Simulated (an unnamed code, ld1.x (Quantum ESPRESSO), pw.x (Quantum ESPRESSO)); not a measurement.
**Equation-of-state test of one PAW potential (vanadium (V))**

```json
{
  "Element": "vanadium (V)",
  "Generator": "ld1.x (Quantum ESPRESSO) 7.5",
  "Type": "PAW",
  "Functional": "LDA (PW92)",
  "Relativity": "scalar-relativistic",
  "Frozen core": "[Ar]",
  "Valence charge": "5",
  "Reference configuration": "3d3 4s0 4p0 (charge +2)",
  "Partial waves": "4s (bound, empty): rcut 1.80, rcutus 2.40 bohr; 4s channel at 2.65 Ry: rcut 1.80, rcutus 2.40 bohr; 4p (bound, empty): rcut 1.95, rcutus 2.60 bohr; 4p channel at 3.7 Ry: rcut 1.95, rcutus 2.60 bohr; 3d (bound): rcut 1.95, rcutus 3.10 bohr; 3d channel at 1.1 Ry: rcut 1.95, rcutus 3.10 bohr",
  "Local potential": "all-electron potential smoothed inside 1.85 bohr (lloc = -2)",
  "Core correction": "Bessel-smoothed model core inside 1.40 bohr",
  "Augmentation charge": "BESSEL, radius 1.95 bohr"
}
```

Atomic tests: cutoffs needed: 10 Ry and 12 Ry (the cutoffs (Ry, on a coarse ladder) from which the occupation-weighted sum of valence levels, in a spherical-Bessel basis at the reference potential, stays within 10 and 1 mRy of its value at 400 Ry); ghost test: no extra level below or beside the all-electron valence levels (s, p, d, f tested) (spherical-Bessel basis up to 400 Ry, 20 bohr box); configuration tests: test run stopped at test 1 of 9 (negative rho).

Crystal test: bcc V in pw.x 7.5, no spin, 16³ k-points, Fermi–Dirac smearing 0.01 Ry, cutoffs 40/320 Ry. The reference is all-electron LAPW (unnamed code) with the same functional, mesh and smearing; V0 and B0 come from Birch–Murnaghan fits to the pressures at five volumes. Errors are pseudo minus all-electron; Δ is the rms difference of the E(V) curves that follow from these fits, minima aligned, over ±6 % about the mean V0. Mesh and smearing are coarse, so the numbers serve the comparison and aren't converged zero-temperature values; the lattice is a test structure that the element need not adopt.

All-electron: a0 = 2.929 Å (V0 = 12.57 Å³/atom), B0 = 206.3 GPa.

How far does the potential miss the all-electron equation of state?

mean pressure error (GPa): +14.77. The pressure does not cross zero within the volumes sampled, so no fit is given. The largest radius (3.10 bohr) exceeds half the bond length (2.39 bohr), so the spheres overlap, which is one possible source of error among others. This is a poor potential for the solid. Atomic configuration tests: test run stopped at test 1 of 9 (negative rho).

| V (Å³/atom) | P all-electron (GPa) | P pseudo (GPa) |
| --- | --- | --- |
| 11.850 | 13.47 | 29.75 |
| 12.162 | 7.15 | 22.58 |
| 12.474 | 1.53 | 16.41 |
| 12.786 | -3.47 | 10.50 |
| 13.098 | -7.92 | 5.38 |

At the middle volume, how do free energy and pressure move when the wave cutoff is lowered (ecutrho held at 320 Ry)?

```json
{"cutoff (Ry)": "18", "shift of F (meV/atom)": "+9.8", "shift of P (GPa)": "-0.53"}
{"cutoff (Ry)": "24", "shift of F (meV/atom)": "+2.8", "shift of P (GPa)": "+0.27"}
{"cutoff (Ry)": "32", "shift of F (meV/atom)": "+1.0", "shift of P (GPa)": "-0.17"}
```

The 8 pw.x runs together took about 88 s on one core of a shared server CPU.
